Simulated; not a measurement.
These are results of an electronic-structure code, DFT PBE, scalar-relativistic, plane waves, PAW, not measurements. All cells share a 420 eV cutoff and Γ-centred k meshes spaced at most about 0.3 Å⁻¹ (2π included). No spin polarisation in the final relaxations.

These are static total energies at zero pressure. All come from trial cells, and lower structures may exist.

Task: Which of these relaxed structures of MgZn₂O₃ is the lowest in energy?
A.

```
Mg Zn O
1.0
    -1.63758    1.63758    6.86306
     1.63758   -1.63758    6.86306
     1.63758    1.63758   -6.86306
Mg Zn O
1 2 3
Direct
  0.50000 0.50000 0.00000
  0.83387 0.83387 0.00000
  0.16613 0.16613 0.00000
  0.41819 0.91819 0.50000
  0.08181 0.58181 0.50000
  0.75000 0.25000 0.50000
```

B.

```
Mg Zn O
1.0
     3.29058    0.00000    0.00000
    -1.64529    2.84972    0.00000
     0.00000    0.00000   15.71594
Mg Zn O
2 4 6
Direct
  0.33333 0.66667 0.33176
  0.66667 0.33333 0.83176
  0.33333 0.66667 0.00000
  0.33333 0.66667 0.66773
  0.66667 0.33333 0.16773
  0.66667 0.33333 0.50000
  0.33333 0.66667 0.12799
  0.33333 0.66667 0.45930
  0.33333 0.66667 0.79532
  0.66667 0.33333 0.29532
  0.66667 0.33333 0.62799
  0.66667 0.33333 0.95930
```

Result: B. It has Mg and Zn ordered on wurtzite sites, space group P6_3mc (No. 186); the next, A, with Mg and Zn ordered on zinc blende sites, space group I-4m2 (No. 119), lies 11 meV/atom higher. Counting O atoms around Mg and Zn (those within 1.25 times the shortest such distance or 1.15 times the sum of covalent radii, 1.27 where that leaves under three), the lowest and the next both have Mg 4, Zn 4.

With atoms moved at random, P6_3mc came back. Other cells relaxed within their symmetry can be saddle points. Some types were kept out of the candidates beforehand, so the set may lack a known form.

Cost: of two of the runs behind this (PBE cell relaxation; inputs of 6 to 12 atoms), the shorter took 4.6 min of wall time and the longer 8.3 min, on one thread of Intel Xeon at 2.5 GHz (Skylake/Cascade Lake). Launch command: `dft run input.yaml --threads 1 --pin off --max-ram 2560MiB --backend cpu --events-out ev --progress --plain --runs-dir out`. The hosts were shared, and the program was a development build.
